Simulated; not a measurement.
**GdCl3 (ReO3 type): a single-point run**

Wanted: a converged single-point run for GdCl3 (ReO3 type), and a check of what comes out. The structure is shown as the input types it.

Computed with an electronic-structure code (DFT PBEsol, scalar-relativistic, plane waves, PAW, unless a step's input says otherwise).

## (1) The system as given

Symmetry: Pm-3m, No. 221, cubic system. Conventional cell: a = 5.283 Å, b = 5.283 Å, c = 5.283 Å, α = 90.00°, β = 90.00°, γ = 90.00°. Gd (site symmetry m-3m) is surrounded by 6 Cl at 2.64 Å. Cl (site symmetry 4/mmm) is surrounded by 2 Gd at 2.64 Å.

Coordinates:

```
CELL_PARAMETERS angstrom
5.28252 0.00000 0.00000
0.00000 5.28252 0.00000
0.00000 0.00000 5.28252
ATOMIC_POSITIONS crystal
Gd 0.00000 0.00000 0.00000
Cl 0.50000 0.00000 0.00000
Cl 0.00000 0.00000 0.50000
Cl 0.00000 0.50000 0.00000
```

## (2) The calculation

File input.yaml:

```yaml
crystal:
  lattice:
    - [5.2825175007, 0.0, 0.0]
    - [0.0, 5.2825175007, 0.0]
    - [0.0, 0.0, 5.2825175007]
  atoms:
    - { symbol: Gd, position: [0.0, 0.0, 0.0], spin: 7.0 }
    - { symbol: Cl, position: [0.5, 0.0, 0.0] }
    - { symbol: Cl, position: [0.0, 0.0, 0.5] }
    - { symbol: Cl, position: [0.0, 0.5, 0.0] }
basis:
  ecutwfc: 420
  ecutrho_ratio: 2
kpoints:
  mp_grid: { grid: [6, 6, 6] }
hamiltonian:
  xc: pbesol
scf:
  occupations: { method: gaussian, width: 0.05 }
  max_iter: 100
output:
  forces: true
  stress: true
magnetization:
  spin_polarized: true
```

Launch:

```bash
$ dft run input.yaml --threads 4 --pin off --max-ram 4096MiB --backend cpu --events-out ev --progress --plain --runs-dir out
```

**Question.** How will this run end, and is anything wrong with its input?

This run ends as converged, with warnings (cutoff below recommended). Its log warns: «basis.ecutrho_ratio = 2 (ecutrho = 840 eV) is below the records' recommended 1680 eV»

The suspect setting: basis.ecutrho_ratio is 2. The risk: density grid too coarse. It still converged here, which does not make the setting sound.

The test: set basis.ecutrho_ratio to 4.

Of two timed runs behind this (inputs of 4 atoms), the shorter needed 8.4 s of wall time and the longer 8.8 s, on 4 threads (processor not recorded). Of these: PBEsol single point, 8.4 s. The program was a development build.
